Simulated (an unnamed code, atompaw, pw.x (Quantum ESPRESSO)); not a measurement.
## nitrogen (N): does the PAW (atompaw) potential hold in the solid?

nitrogen (N), PAW, made with atompaw 4.2.0.5 (PBE, scalar-relativistic). Core [He], reference 2s1 2p4. Waves: 2s (bound): rc 1.15 bohr; 2s channel at -0.65 Ry: rc 2.40 bohr; 2p (bound): rc 2.40 bohr; 2p channel at 0.15 Ry: rc 2.40 bohr. Local part: bessel scheme, radius 2.35 bohr. Core correction: smooth core density matched at 2.30 bohr. Augmentation charge: besselshape compensation charge, radius 2.20 bohr; PAW radius 2.40 bohr; waves and projectors: custom rrkj gramschmidtortho.

Atomic tests: cutoffs needed: 12 Ry and 21 Ry (the cutoffs (Ry, on a coarse ladder) from which the occupation-weighted sum of valence levels, in a spherical-Bessel basis at the reference potential, stays within 10 and 1 mRy of its value at 400 Ry); ghost test: no extra level below or beside the all-electron valence levels (s, p, d, f tested) (spherical-Bessel basis up to 400 Ry, 20 bohr box); lowest eigenvalue of the overlap operator: 0.19 (s channel).

Crystal test: fcc N in pw.x 7.5, no spin, 18³ k-points, Fermi–Dirac smearing 0.01 Ry, cutoffs 40/400 Ry. The reference is all-electron LAPW (unnamed code) with the same functional, mesh and smearing; V0 and B0 come from Birch–Murnaghan fits to the pressures at five volumes. Errors are pseudo minus all-electron; Δ is the rms difference of the E(V) curves that follow from these fits, minima aligned, over ±6 % about the mean V0. Mesh and smearing are coarse, so the numbers serve the comparison and aren't converged zero-temperature values; the lattice is a test structure that the element need not adopt. Spin polarisation is left out.

All-electron: a0 = 3.123 Å (V0 = 7.61 Å³/atom), B0 = 177.0 GPa.

Q: How far does the potential miss the all-electron equation of state?

A: mean pressure error (GPa): +35.14. The pressure does not cross zero within the volumes sampled, so no fit is given. The largest radius (2.40 bohr) exceeds half the bond length (2.09 bohr), so the spheres overlap, which is one possible source of error among others. This is a poor potential for the solid.

```json
{"V (Å³/atom)": "7.222", "P all-electron (GPa)": "10.44", "P pseudo (GPa)": "54.05"}
{"V (Å³/atom)": "7.412", "P all-electron (GPa)": "5.03", "P pseudo (GPa)": "43.75"}
{"V (Å³/atom)": "7.602", "P all-electron (GPa)": "0.28", "P pseudo (GPa)": "34.82"}
{"V (Å³/atom)": "7.792", "P all-electron (GPa)": "-3.90", "P pseudo (GPa)": "27.08"}
{"V (Å³/atom)": "7.982", "P all-electron (GPa)": "-7.58", "P pseudo (GPa)": "20.29"}
```

Q: At the middle volume, how do free energy and pressure move when the wave cutoff is lowered (ecutrho held at 400 Ry)?

A:

```tsv
cutoff (Ry)	shift of F (meV/atom)	shift of P (GPa)
18	+122.2	-6.41
24	+15.5	+0.21
32	+5.3	-0.17
```

The run at the middle volume (195 k-points, 7 iterations) took about 4.5 s on one core of a shared host (Intel(R) Xeon(R) Platinum 8488C, 96 threads, 744 GiB, load 27).
